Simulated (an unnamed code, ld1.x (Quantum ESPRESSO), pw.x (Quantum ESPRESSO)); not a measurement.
# Si: does the RRKJ potential hold in the solid?

silicon (Si), norm-conserving RRKJ (Kleinman–Bylander form), made with ld1.x (Quantum ESPRESSO) 7.5 (LDA (PW92), scalar-relativistic). Core [Ne], reference 3s2 3p2. Waves: 3p (bound): rc 1.85 bohr; 3d channel at 0.05 Ry: rc 1.85 bohr; 3s (bound): rc 1.75 bohr. Local part: the s channel. Core correction: none. rho0 = 0.01.

Atomic tests: cutoffs needed: 21 Ry and 40 Ry (the cutoffs (Ry, on a coarse ladder) from which the occupation-weighted sum of valence levels, in a spherical-Bessel basis at the reference potential, stays within 10 and 1 mRy of its value at 400 Ry); ghost test: no extra level below or beside the all-electron valence levels (p, d, s, f tested) (spherical-Bessel basis up to 400 Ry, 20 bohr box); largest excitation error: +240 meV (all-electron minus pseudo) for 3s1 3p0, out of 7 test configurations.

Crystal test: fcc Si in pw.x 7.5, no spin, 15³ k-points, Fermi–Dirac smearing 0.01 Ry, cutoffs 50/200 Ry. The reference is all-electron LAPW (unnamed code) with the same functional, mesh and smearing; V0 and B0 come from Birch–Murnaghan fits to the pressures at five volumes. Errors are pseudo minus all-electron; Δ is the rms difference of the E(V) curves that follow from these fits, minima aligned, over ±6 % about the mean V0. Mesh and smearing are coarse, so the numbers serve the comparison and aren't converged zero-temperature values; the lattice is a test structure that the element need not adopt.

All-electron: a0 = 3.818 Å (V0 = 13.92 Å³/atom), B0 = 90.0 GPa.

Question: How far does the potential miss the all-electron equation of state?

Answer: mean pressure error (GPa): -0.60; a0 (Å): 3.810; a0 error (%): -0.22; B0 error (%): -0.3; Δ (meV/atom): 1.8.

| V (Å³/atom) | P all-electron (GPa) | P pseudo (GPa) |
| --- | --- | --- |
| 13.158 | 5.68 | 4.93 |
| 13.504 | 2.89 | 2.23 |
| 13.850 | 0.45 | -0.15 |
| 14.196 | -1.71 | -2.24 |
| 14.543 | -3.61 | -4.08 |

Question: At the middle volume, how do free energy and pressure move when the wave cutoff is lowered (ecutrho kept at four times it)?

Answer:

```csv
cutoff (Ry),shift of F (meV/atom),shift of P (GPa)
22,+105.2,-1.46
30,+37.8,-1.60
40,+2.6,-0.31
```

Input at the middle volume:

```
&control
  calculation='scf', prefix='x', pseudo_dir='./', outdir='./tmp', tstress=.true., disk_io='low'
/
&system
  ibrav=0, nat=1, ntyp=1, ecutwfc=50, ecutrho=200, nbnd=9,
  occupations='smearing', smearing='fd', degauss=0.01
/
&electrons
  conv_thr=1e-09, mixing_beta=0.4, electron_maxstep=70
/
ATOMIC_SPECIES
Si 1.0 Si.UPF
CELL_PARAMETERS angstrom
  0.00000000 1.90607474 1.90607474
  1.90607474 0.00000000 1.90607474
  1.90607474 1.90607474 0.00000000
ATOMIC_POSITIONS crystal
Si 0.0000 0.0000 0.0000
K_POINTS automatic
15 15 15 0 0 0
```

```bash
pw.x < Si.scf.in > Si.scf.out
```

Lines of the output:

```
Message from routine setup:
     using ibrav=0 with symmetry is DISCOURAGED, use correct ibrav instead
     lattice parameter (alat)  =       5.0939  a.u.
     unit-cell volume          =      93.4644 (a.u.)^3
     number of electrons       =         4.00
     number of Kohn-Sham states=            9
     kinetic-energy cutoff     =      50.0000  Ry
     charge density cutoff     =     200.0000  Ry
     scf convergence threshold =      1.0E-09
     Exchange-correlation= PW
     number of k points=   120  Fermi-Dirac smearing, width (Ry)=  0.0100
     iteration #  1     ecut=    50.00 Ry     beta= 0.40
     total energy              =      -7.90604319 Ry
     estimated scf accuracy    <       0.00401978 Ry
     iteration #  2     ecut=    50.00 Ry     beta= 0.40
     total energy              =      -7.90568492 Ry
     estimated scf accuracy    <       0.00124269 Ry
     iteration #  3     ecut=    50.00 Ry     beta= 0.40
     total energy              =      -7.90572688 Ry
     estimated scf accuracy    <       0.00000308 Ry
     iteration #  4     ecut=    50.00 Ry     beta= 0.40
     total energy              =      -7.90572750 Ry
     estimated scf accuracy    <       0.00000011 Ry
     iteration #  5     ecut=    50.00 Ry     beta= 0.40
     total energy              =      -7.90572751 Ry
     estimated scf accuracy    <          5.5E-09 Ry
     iteration #  6     ecut=    50.00 Ry     beta= 0.40
     the Fermi energy is    11.1301 ev
!    total energy              =      -7.90572751 Ry
     estimated scf accuracy    <          9.1E-10 Ry
     smearing contrib. (-TS)   =      -0.00196622 Ry
     The total energy is F=E-TS. E is the sum of the following terms:
     one-electron contribution =       4.72225704 Ry
     hartree contribution      =       0.02884172 Ry
     xc contribution           =      -2.47181953 Ry
     ewald contribution        =     -10.18304053 Ry
     convergence has been achieved in   6 iterations
          total   stress  (Ry/bohr**3)                   (kbar)     P=       -1.46
```

The run at the middle volume (120 k-points, 6 iterations) took about 5.6 s on one core of a shared host (Neoverse-V2, 96 threads, 742 GiB, load 69).
